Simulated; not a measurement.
Computed with an electronic-structure code, DFT PBE, scalar-relativistic, plane waves, PAW. Cutoff 420 eV, Γ-centred meshes of about 0.25 Å⁻¹ or finer for metals and 0.3 Å⁻¹ for insulators (2π included), Gaussian smearing. No spin polarisation.

Temperature and zero-point effects are left out.

Two forms of Be₇S were relaxed alike.

A.

```
Be S
1.0
     2.20909   -2.47456    0.00000
     2.20909    2.47456    0.00000
     0.00000    0.00000    7.00685
Be S
7 1
Cartesian
  2.2091 -1.2963 3.5034
  2.2091 1.2963 3.5034
  3.2850 0.0000 2.0887
  3.2850 0.0000 4.9182
  1.1332 0.0000 4.9182
  1.1332 0.0000 2.0887
  2.2091 0.0000 0.0000
  0.0000 0.0000 0.0000
```

B.

```
Be S
1.0
     3.53651    0.00000    0.00000
    -1.76825    3.06271    0.00000
     0.00000    0.00000    8.20154
Be S
7 1
Direct
  0.33333 0.66667 0.86439
  0.66667 0.33333 0.86439
  0.66667 0.33333 0.13561
  0.33333 0.66667 0.13561
  0.00000 0.00000 0.00000
  0.00000 0.00000 0.26463
  0.00000 0.00000 0.73537
  0.00000 0.00000 0.50000
```

Question: Which would you expect to be lower, and how large is the difference?

Answer: A is lower, by 34 meV/atom. A has space group Cmmm (No. 65), 9.6 Å³/atom and no gap on its mesh; B has space group P6/mmm (No. 191), 11.1 Å³/atom and no gap. Counting Be atoms around S (those within 1.25 times the shortest such distance or 1.15 times the sum of covalent radii), A has S 8 and B has S 2. The denser one is the lower, and pressure would at first widen the difference. Even the lower one lies +0.16 eV/atom against the reference forms of the elements (uncorrected), so neither is stable at this level. Both come from trial cells of a structure search, whose lowest cell (Amm2, 9.8 Å³/atom) lies 26 meV/atom below the lower of the two.

With atoms moved at random, A (by 26 meV/atom) fell into a lower structure. B had no clear such test and can be a saddle point. Some structure types and database cells were kept out of the candidates from the start, so a known form may be missing.

Run times: 3 of the runs behind this (PBE cell relaxation; inputs of 8 atoms) took 28 s to 1.7 min of wall time each, on one thread of AMD EPYC 7R43 (Zen 3). Launch command: `dft run input.yaml --threads 1 --pin off --max-ram 2560MiB --backend cpu --events-out ev --progress --plain --runs-dir out`. The hosts were shared, and the program was a development build.
